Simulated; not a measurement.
A set of 12 reactions (substitution), with CCSD(T)/CBS values in kJ/mol:

| reaction | ΔE |
| --- | --- |
| `C=CCC` + `CC(=N)O` → `C/N=C(\C)O` + `C=CC` | 32.8 |
| `OCSC[SiH3]` + `NCF` → `FCNC[SiH3]` + `OCS` | 51.0 |
| `CN[CH2][SnH3]` + H–F → `CNCF` + `[SnH4]` | 26.0 |
| `OB(O)c1cccs1` + H–F → `Fc1cccs1` + `OBO` | 138.4 |
| `N=C=CC(=N)O` + HBr → `N=C=CBr` + `N=CO` | 54.4 |
| `CC[CH2][SnH3]` + `C=CNC` → `C=CN(C)C` + `C[CH2][SnH3]` | 17.1 |
| `CCC(=O)O` + NH₃ → `CCC(N)=O` + H₂O | 1.2 |
| `CC1O[SiH2]1` + H₂Te → `[TeH]C1O[SiH2]1` + CH₄ | -10.4 |
| `CB(C)Cl` + `[OH][W]([F])(=[S])=[S]` → `C[O][W]([F])(=[S])=[S]` + `CBCl` | 91.8 |
| `[OH][AlH]/[CH]=C/F` + NH₃ → `N/C=C\F` + `[OH][AlH2]` | 82.7 |
| `B[SiH](C)CF` + `N[SiH](F)S` → `CS[SiH](N)F` + `B[SiH2]CF` | 56.9 |
| `CC(C)(F)C=S` + `CCS` → `CCSC=S` + `CC(C)F` | -21.6 |

Program: an electronic-structure code. Geometries: PBE0-D4/def2-TZVP. ΔE: electronic, gas phase. CCSD(T)/CBS is the MP2 limit (def2-TZVPP, def2-QZVPP) plus CCSD(T) − MP2 in def2-TZVPP, frozen cores. This one scheme is used for every species. Double bonds are as drawn, so ΔE can hold a change between cis and trans. DFT in def2-TZVPP. B3LYP here is the variant with VWN-RPA as its local correlation; programs differ in this. def2 core potentials past Kr. For Br, Sn, Te, W outer-core shells are correlated without core-valence functions, which leaves a few kJ/mol of doubt a bond. Scalar relativity is left out up to krypton. One conformer a species, not always the lowest.

Give the mean, mean absolute and largest difference (level minus CCSD(T)/CBS, kJ/mol) for: PBE-D4, PBE0-D4, B3LYP-D4, ωB97M-V, PBE, r2SCAN, PBE0, B3LYP, SCS-MP2/def2-TZVPP, CCSD/def2-TZVPP, HF/def2-QZVPP, MP2/def2-QZVPP, MP2/CBS(def2), CCSD/CBS(def2). (Estimate.)

Computed: 
```
             level  mean  mean absolute  largest
            PBE-D4  -6.5            7.3    -20.7
           PBE0-D4  -3.7            5.6    -17.6
          B3LYP-D4  -6.4            7.0    -22.9
           ωB97M-V  -2.5            5.4    -21.6
               PBE  -7.7            8.9    -25.4
            r2SCAN  -4.4            7.5    -27.0
              PBE0  -4.8            7.1    -22.9
             B3LYP  -8.3           10.3    -32.4
SCS-MP2/def2-TZVPP  -1.5            2.6     -7.9
   CCSD/def2-TZVPP  -0.7            4.9    -12.7
     HF/def2-QZVPP  -5.9           13.1    -41.8
    MP2/def2-QZVPP   1.8            4.1     14.1
     MP2/CBS(def2)   2.2            5.3     16.1
    CCSD/CBS(def2)   0.1            2.0      4.3
```

The largest T1 diagnostic in the set is 0.022, for `[OH][W]([F])(=[S])=[S]` (customary mark 0.02).

CCSD(T)/CBS is a level of theory with its own doubt, and the functionals carry their triple-zeta basis error, so these figures describe this set and don't rank the functionals.

Wall times of runs on species here (2 to 14 atoms): PBE-D4/def2-TZVPP single point (46 runs), 0.2 to 3.8 s each on 2 to 8 threads, plus one NVIDIA H100 GPU for 2 of the runs; B3LYP-D4/def2-TZVPP single point (46 runs), 0.25 to 6 s each on 2 to 8 threads, plus one NVIDIA H100 GPU for 2 of the runs; B97M-V/def2-TZVPP single point (38 runs), 0.45 to 17 s each on 2 to 8 threads; wB97M-V/def2-TZVPP single point (46 runs), 0.55 to 15 s each on 2 to 8 threads, plus one NVIDIA H100 GPU for 2 of the runs; MP2/def2-QZVPP single point (36 runs), 3.4 to 34 s each on 2 to 8 threads, plus one NVIDIA H100 GPU for 2 of the runs; PBE0-D4/def2-TZVP vibrational analysis (38 runs), 0.8 s to 6.8 min each on 2 to 8 threads. They ran on various AMD EPYC, Arm Neoverse and Intel Xeon processors (where recorded). Some hosts and some GPUs were shared, so the times are rough. The program was a development build.
